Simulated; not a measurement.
A trial cell of InGa2N3, before relaxation:

Space group I-4m2 (No. 119). a = 3.532 Å, b = 3.532 Å, c = 14.985 Å, α = 90.00°, β = 90.00°, γ = 90.00°
```
atom  site  symmetry       x       y       z
  In    2a      -4m2  0.0000  0.0000  0.0000
  Ga    4e      2mm. 0.5000  0.5000  0.1667
   N    2d      -4m2  0.5000  0.0000  0.2500
   N    4f      2mm. 0.0000  0.5000  0.4167
```

All numbers below come from DFT PBE, scalar-relativistic, plane waves, PAW. Cutoff 420 eV, Gaussian smearing, Γ-centred meshes. Cell and atoms relax first on a coarse mesh and then on a converged one. In between, the cell is made exact in the group found at 0.06 Å. The steps can't lower the symmetry of their start. No spin polarisation in the relaxation; trial moments died out in a coarse test.

A guess keeps its type if space group and coordination stay and the shape of the cell changes little (axis ratios within about 15 %, angles within 6°); the volume may change.

Q: Does this structure survive the relaxation?

A: It keeps its type. The symmetry stays I-4m2 (No. 119). The volume per atom shrinks by 16.0 %, from 15.6 to 13.1 Å³. The shortest distance goes from 2.16 Å (Ga–N and In–N) to 1.98 Å (Ga–N). The ratio c/a of the conventional cell changes by a factor of 1.01. Counting neighbours within 15 % of an atom's shortest distance, the start has Ga 4, In 4, N 4 and the end Ga 4, In 4, N 4.

The zero of energy is the elements' standard structures at the same level (N₂ as a molecule); no fitted shifts are applied.

Q: At what energy does it end?

A: −0.208 eV/atom. A negative formation energy is needed for stability but isn't enough: competing phases decide.

The last run used a 16×16×16 mesh for its 6-atom cell and Gaussian smearing of 0.02 eV. Symmetry constrained the relaxation, so the result can be a saddle point.

Wall times with 6 atoms in the input, where recorded: PBE single point (2 runs), 6.5 to 30 s each; PBE cell relaxation (2 runs), 49 s to 5.3 min each. They ran on one thread of Arm Neoverse V2. Launch command: `dft run input.yaml --threads 1 --pin off --max-ram 2560MiB --backend cpu --events-out ev --progress --plain --runs-dir out`. The times give a sense of scale, and aren't a controlled comparison. The hosts were shared with other jobs. The program was a development build.
